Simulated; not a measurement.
**Structures of RbBaBe: which is lowest?**

Plane-wave DFT with scalar-relativistic PAW potentials, cutoff 420 eV, Γ-centred meshes chosen by cell and gap, Gaussian smearing with energies taken to zero width. Every cell was relaxed (cell and atoms) in a run of its own, within the symmetry of its start. Functional: PBE.

Relaxed structures (starts from databases or built by putting these elements on another compound's sites):
A. P6_3/mmc, 6 atoms in the computed cell, a = 6.198 Å, c = 7.378 Å; sites (symmetry × multiplicity) Rb -3m. × 2, Ba -6m2 × 2, Be -6m2 × 2; start: built
B. P4/nmm, 6 atoms in the computed cell, a = 5.613 Å, c = 9.001 Å; sites (symmetry × multiplicity) Rb 4mm × 2, Ba -4m2 × 2, Be 4mm × 2; start: built

Q: Rank them by energy. Could pressure change the order?

A:
| structure | group | E − E(lowest) (meV/atom) | V (Å³/atom) | gap on mesh (eV) |
| --- | --- | --- | --- | --- |
| B | P4/nmm | 0.0 | 47.26 | 0.00 |
| A | P6_3/mmc | 80 | 40.91 | 0.00 |

B is lowest, 80 meV/atom under A. A is denser by 6.35 Å³/atom, so pressure favours it: ΔE/ΔV, with ΔE in eV and 1 eV/Å³ = 160.2 GPa, gives about 2.0 GPa for equal enthalpy if both cells were rigid, a rough figure since the two compress differently. Other structures may lie lower than all of these, and vibrations aren't counted.

Spin-orbit coupling is left out, which matters for the bands of heavy elements.

Time and hardware: of two timed runs behind this (PBE cell relaxation; inputs of 6 atoms), the shorter needed 70 s of wall time and the longer 2.6 min, on one thread of Arm Neoverse V1. Launch command: `dft run input.yaml --threads 1 --pin off --max-ram 2560MiB --backend cpu --events-out ev --progress --plain --runs-dir out`. The hosts were shared, so the times are rough. The program was a development build.
